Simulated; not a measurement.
All numbers below come from DFT PBE, scalar-relativistic, plane waves, PAW. Cutoff 420 eV, Γ-centred meshes of about 0.25 Å⁻¹ or finer for metals and 0.3 Å⁻¹ for insulators (2π included), Gaussian smearing. No spin polarisation.

These are static total energies at zero pressure.

Two forms of HfIn₄SiO₆ were relaxed alike.

A.

```cif
data_structure
_symmetry_space_group_name_H-M 'C2'
_symmetry_Int_Tables_number 5
_cell_length_a 5.4317
_cell_length_b 9.4071
_cell_length_c 7.6361
_cell_angle_alpha 90.000
_cell_angle_beta 104.070
_cell_angle_gamma 90.000
_cell_volume 378.47
loop_
_atom_site_label
_atom_site_type_symbol
_atom_site_symmetry_multiplicity
_atom_site_Wyckoff_symbol
_atom_site_fract_x
_atom_site_fract_y
_atom_site_fract_z
_atom_site_occupancy
Hf1 Hf 2 a 0.50000 0.71165 0.00000 1
In1 In 2 b 0.50000 0.87825 0.50000 1
In2 In 2 a 0.50000 0.04498 0.00000 1
In3 In 2 b 0.50000 0.21593 0.50000 1
In4 In 2 b 0.50000 0.54186 0.50000 1
Si1 Si 2 a 0.50000 0.37832 0.00000 1
O1 O 4 c 0.08817 0.02598 0.86666 1
O2 O 4 c 0.66637 0.87147 0.86663 1
O3 O 4 c 0.39115 0.23763 0.13333 1
```

B.

```cif
data_structure
_symmetry_space_group_name_H-M 'R3m:H'
_symmetry_Int_Tables_number 160
_cell_length_a 5.9544
_cell_length_b 5.9544
_cell_length_c 24.0268
_cell_angle_alpha 90.000
_cell_angle_beta 90.000
_cell_angle_gamma 120.000
_cell_volume 737.75
loop_
_atom_site_label
_atom_site_type_symbol
_atom_site_symmetry_multiplicity
_atom_site_Wyckoff_symbol
_atom_site_fract_x
_atom_site_fract_y
_atom_site_fract_z
_atom_site_occupancy
Hf1 Hf 3 a 0.00000 0.00000 0.08642 1
In1 In 3 a 0.33333 0.66667 0.05455 1
In2 In 9 b 0.99269 0.49635 0.19180 1
Si1 Si 3 a 0.66667 0.33333 0.30968 1
O1 O 9 b 0.14122 0.28244 0.01562 1
O2 O 9 b 0.65282 0.82641 0.12483 1
```

**Question.** Which is lower in energy, and by how much?

**Answer.** A is lower, by 203 meV/atom. A has space group C2 (No. 5), 15.8 Å³/atom and no gap on its mesh; B has space group R3m (No. 160), 20.5 Å³/atom and no gap. Counting O atoms around Hf, In and Si (those within 1.25 times the shortest such distance or 1.15 times the sum of covalent radii; a plus sign parts nearer from farther groups; the shortest distance is added where it is long for a bond; a slash parts the counts of unlike sites), A has Hf 6, In 2 from 2.7 Å/6, Si 6 and B has Hf 3+3, In 2/6, Si 3. In A, around Hf lie 6 O at 2.13–2.14 Å, 3 Si at 3.14 Å and 3 In at 3.14 Å; around In on its first site lie 2 O at 2.73 Å and 6 In at 3.12–3.18 Å; Si has 6 O at 1.85 Å, 3 Hf at 3.14 Å and 3 In at 3.14 Å; O on its first site has 1 Si at 1.85 Å, 1 Hf at 2.13 Å, 1 In at 2.23 Å, 4 O at 2.45–2.71 Å and 1 In at 2.73 Å; 5 more sites not described. In B, around Hf lie 3 O at 2.01 Å, 3 O at 2.24 Å and 1 Si at 2.64 Å; In on a site of symmetry 3m has 3 O at 2.19 Å and 3 O at 2.36 Å; Si has 3 O at 1.74 Å and 1 Hf at 2.64 Å; O on its first site is surrounded by 1 Si at 1.74 Å, 1 In at 2.19 Å and 1 Hf at 2.24 Å; 2 more sites not described. Both come from trial cells of a structure search.

Weakly bound directions are ill-defined at this level, which has no dispersion term (R3m), and this can change margins and order among such cells. Spin–orbit coupling, which can matter for Hf, is left out. With atoms moved at random, A came back. B had no clear such test and can be a saddle point.

The preference for A probably comes mainly from how each form accommodates Si. In A, Si and Hf both have six O neighbours in an oxide layer, whereas in B Si has only three, all on one side. These same three O atoms also bind Hf, so the short Si–Hf distance of 2.64 Å reflects a shared face, with poorly screened cation repulsion, rather than good evidence of a Si–Hf bond.

A also separates its In into two roles: one site lies within the oxide layer, while the others form a net with metal-like In–In contacts. The composition has too little oxygen to oxidise all the In to its usual trivalent state, so the missing gap probably reflects In s and p states in this net.

Neither form has the tetrahedral Si usual in silicates at ambient pressure, and six-fold Si is typical of dense, high-pressure phases. The limited set of trial cells is the likely cause. The energy difference therefore ranks two candidates, without showing that either resists separation into indium metal and ordinary oxides.

Of two of the runs behind this (PBE cell relaxation; inputs of 12 atoms), the shorter needed 8.6 min of wall time and the longer 9.6 min, on one thread of Intel Xeon Platinum 8175M (Skylake/Cascade Lake). Launch command: `dft run input.yaml --threads 1 --pin off --max-ram 2560MiB --backend cpu --events-out ev --progress --plain --runs-dir out`. The hosts were shared, so the times are rough. The program was a development build.
